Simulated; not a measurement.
Level of theory: DFT PBE, scalar-relativistic, plane waves, PAW. All cells share a 420 eV cutoff and Γ-centred k meshes spaced about 0.3 Å⁻¹ or finer (0.25 for metals, 2π included). No spin polarisation.

These are static total energies at zero pressure.

Compare these two cells of ZrC, each relaxed at this level.

1.

```
Zr C
1.0
     3.89073    0.00000    0.00000
    -1.94537    3.36947    0.00000
     0.00000    0.00000    4.70722
Zr C
2 2
Direct
  0.66667 0.33333 0.75000
  0.33333 0.66667 0.25000
  0.66667 0.33333 0.25000
  0.33333 0.66667 0.75000
```

2.

```
Zr C
1.0
     3.37468    0.00000    0.00000
    -1.68734    2.92256    0.00000
     0.00000    0.00000    5.28646
Zr C
2 2
Direct
  0.33333 0.66667 0.25000
  0.66667 0.33333 0.75000
  0.00000 0.00000 0.00000
  0.00000 0.00000 0.50000
```

Problem. Which is lower in energy, and by how much?

Solution. Cell 2 is lower, by 96 meV/atom. Cell 1 has space group P6_3/mmc (No. 194), 15.4 Å³/atom and no gap on its mesh; cell 2 has the anti-nickel arsenide type, space group P6_3/mmc (No. 194), 13.0 Å³/atom and no gap. Counting C atoms around Zr (those within 1.25 times the shortest such distance or 1.15 times the sum of covalent radii), cell 1 has Zr 5 and cell 2 has Zr 6. The denser one is the lower, and pressure would at first widen the difference. Both come from trial cells of a structure search, whose lowest cell (rock salt type, Fm-3m, 13.0 Å³/atom) lies 168 meV/atom below the lower of the two. The part of the Crystallography Open Database at hand lists ZrC in space group No. 225, which no cell shown has.

Trial moments fell under 0.15 μB along the way in P6_3/mmc; another start might hold them. Cells relaxed within their symmetry can be saddle points. Some structure types and database cells were kept out of the candidates from the start, so a known form may be missing.

The preference for cell 2 fits the bonding in ZrC, where cohesion comes largely from covalent overlap of Zr 4d with C 2p states, reinforced by charge transfer to carbon. Cell 1 consists of flat, BN-like layers stacked with Zr over C, which leaves each atom five unlike neighbours in an open packing. Cell 2 places carbon in octahedral holes of a hexagonal metal lattice and gives Zr a trigonal prism of carbon, so more d–p bonds can form.

Neighbour count and density cannot explain why rock salt lies lower still, since it is also six-coordinate and has the same volume per atom to the digits given. The remaining difference is one of arrangement: in cell 2 the carbon-centred octahedra share faces along the c axis, bringing like atoms closer together, whereas in rock salt they share only edges. This probably accounts for much of the remaining penalty. The ordering therefore ranks two structures that both lie above rock salt, the known ground state, and neither has been shown to be a local minimum. It does not address carbon vacancies, which are common in real ZrC.

Wall times, where recorded: PBE single point (2 runs, 4 atoms), 5.4 to 6.6 s each; PBE cell relaxation (3 runs, 2 to 4 atoms), 14 to 28 s each. They ran on one thread of Arm Neoverse V1. Launch command: `dft run input.yaml --threads 1 --pin off --max-ram 2560MiB --backend cpu --events-out ev --progress --plain --runs-dir out`. This isn't a like-for-like benchmark. The hosts were shared, so the times are rough. The program was a development build.
